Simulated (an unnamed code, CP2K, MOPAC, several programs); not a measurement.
Energy against volume for an ordered 4-atom cell of KNaBr₂ on the rocksalt lattice (R-3m), at fixed shape and fractional coordinates, computed by several methods (PBE and r2SCAN, where shown, with plane waves in the unnamed code); the cell shown is that of r2SCAN. With free coordinates or axes held, a curve is too stiff, and on another method's shape its minimum isn't the method's own volume. It is trigonal, R-3m (No. 166); a = 4.418 Å, c = 21.961 Å in the conventional setting, 30.94 Å³ an atom. Na is surrounded by 6 Br at 3.03 Å; K is surrounded by 6 Br at 3.25 Å; Br is surrounded by 3 Na at 3.03 Å and 3 K at 3.25 Å. No spin polarisation. The prototype was imposed, so other structures may be more stable. Energies count from each curve's lowest point; fits are third-order Birch-Murnaghan.

```xyz
4
Lattice="2.2092 1.2755 7.3203 -2.2092 1.2755 7.3203 0.0000 -2.5510 7.3203" Properties=species:S:1:pos:R:3 pbc="T T T"
Na    2.2092    1.2755    7.3203
K     0.0000    0.0000   10.9804
Br    0.0000    0.0000    5.6818
Br    0.0000    0.0000   16.2791
```

Question: PBE, on the shape of its own relaxed cell, gives
```csv
V (Å³/atom),E (meV/atom)
30.342,6.77
31.311,1.63
32.279,0.00
33.248,1.31
34.216,5.10
```
What equilibrium volume and bulk modulus follow?

Answer: V₀ = 32.31 Å³ an atom and B₀ = 16 GPa.

Question: PM7 (MOPAC), on the shape of the cell shown, as a cluster of 108 atoms at the zone centre, gives
```csv
V (Å³/atom),E (meV/atom)
27.228,108.80
29.084,26.55
30.941,0.00
32.797,9.27
34.654,41.30
```
What equilibrium volume and bulk modulus follow?

Answer: V₀ = 31.27 Å³ an atom and B₀ = 47 GPa.

light PBE (260 eV and a coarse mesh), on the shape of the cell shown:
```tsv
V (Å³/atom)	E (meV/atom)
28.466	29.09
29.703	13.47
30.941	3.98
32.179	0.00
33.416	4.21
34.654	8.30
```
The points scatter about the fit by more than 0.3 meV an atom, since at so low a cutoff the number of plane waves jumps with the volume, so no fit is quoted.

PBE/DZVP (CP2K), on the shape of the cell shown:

| V (Å³/atom) | E (meV/atom) |
| --- | --- |
| 27.228 | 64.38 |
| 29.084 | 24.61 |
| 30.941 | 4.97 |
| 32.797 | 0.00 |
| 34.654 | 10.33 |

The points scatter about the fit by more than 0.3 meV an atom, so no fit is quoted.

PBE/SZV (CP2K), on the shape of the cell shown:

| V (Å³/atom) | E (meV/atom) |
| --- | --- |
| 27.228 | 89.89 |
| 29.084 | 37.74 |
| 30.941 | 9.92 |
| 32.797 | 0.00 |
| 34.654 | 7.64 |

The points scatter about the fit by more than 0.3 meV an atom, so no fit is quoted.

Wall time of the runs, where recorded: PBE single point in the unnamed code (11 runs, 4 atoms), 0.58 to 2.3 s each on 2 threads. They ran on Arm Neoverse V2. The times give a sense of scale. The hosts were shared with other jobs. The unnamed code was a development build.
